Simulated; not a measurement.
YSb built on the zincblende prototype, relaxed with r2SCAN. It is cubic, F-43m (No. 216); conventional cell a = 6.937 Å, 41.72 Å³ an atom. Y is surrounded by 4 Sb at 3.00 Å; Sb is surrounded by 4 Y at 3.00 Å.

The axes x, y and z are those of this cell:
```
CELL_PARAMETERS angstrom
0.00000 3.46826 3.46826
3.46826 0.00000 3.46826
3.46826 3.46826 0.00000
ATOMIC_POSITIONS crystal
Y 0.00000 0.00000 0.00000
Sb 0.25000 0.25000 0.25000
```

Unstrained: The PBE gap is direct at X: 1.458 eV. r2SCAN gives a direct gap of 1.752 eV at X. HSE06 gives a direct gap of 2.101 eV at X. Meshes: PBE 6×6×6, r2SCAN 6×6×6, HSE06 4×4×4. Strains are changes of length per length. After each strain the atoms were relaxed again with r2SCAN within the symmetry that the strain leaves, so tilts or polar shifts that break it weren't tested; points keep the names that they have in the unstrained zone. Under uniaxial strain the other axes carry as much stress as the strained one: the cell is very soft in shear and may be mechanically unstable. The cell comes from a prototype generator: it can be a known phase or a hypothetical one. Spin polarisation is off.

**Question.** Apply uniaxial -5.31 % along x, other directions held. How far does the gap move, against the unstrained cell?

**Answer.** PBE: the gap goes from 1.458 to 1.262 eV (-0.196 eV). r2SCAN: the gap goes from 1.752 to 1.556 eV (-0.196 eV). HSE06: the gap goes from 2.101 to 1.887 eV (-0.214 eV). The r2SCAN energy rises by 16.0 meV an atom.

**Question.** Estimate what isotropic -0.32 % on every length does to the gap.

**Answer.** PBE: the gap goes from 1.458 to 1.448 eV (-0.010 eV). r2SCAN: the gap goes from 1.752 to 1.743 eV (-0.009 eV). HSE06: the gap goes from 2.101 to 2.090 eV (-0.011 eV). The r2SCAN energy rises by 0.5 meV an atom.

**Question.** One strain changed the r2SCAN stress by xx -0.88, yy -0.88, zz -0.88, xy +0.46, xz +0.46, yz +0.46 GPa (compression positive) and the gap by -0.122 eV (PBE), -0.138 eV (r2SCAN), -0.176 eV (HSE06). Which kind of strain was it, and roughly how large?

**Answer.** Epitaxial +4.12 % in the plane normal to [111], free normal strain -7.00 %. The pattern of the stress gives the kind; the size needs the stiffness, so it is an estimate.

Spin-orbit coupling is left out, which matters wherever the heavy atoms make up the band edges.

The meshes of the hybrids are coarse, so their gaps aren't converged to the digits shown.

Wall times with 2 atoms in the input: PBE single point (4 runs), 1.1 to 1.7 s each; r2SCAN single point (4 runs), 2.2 to 3.6 s each; HSE06 single point (4 runs), 22 to 39 s each. They ran on 2 to 4 threads of Intel Xeon Platinum 8488C (Sapphire Rapids), where recorded. Launch command of the longest: `dft run input.yaml --threads 2 --pin off --max-ram 2211MiB --backend cpu --events-out ev --progress --plain --runs-dir out`. This isn't a like-for-like benchmark. Some hosts were shared, and the program was a development build.
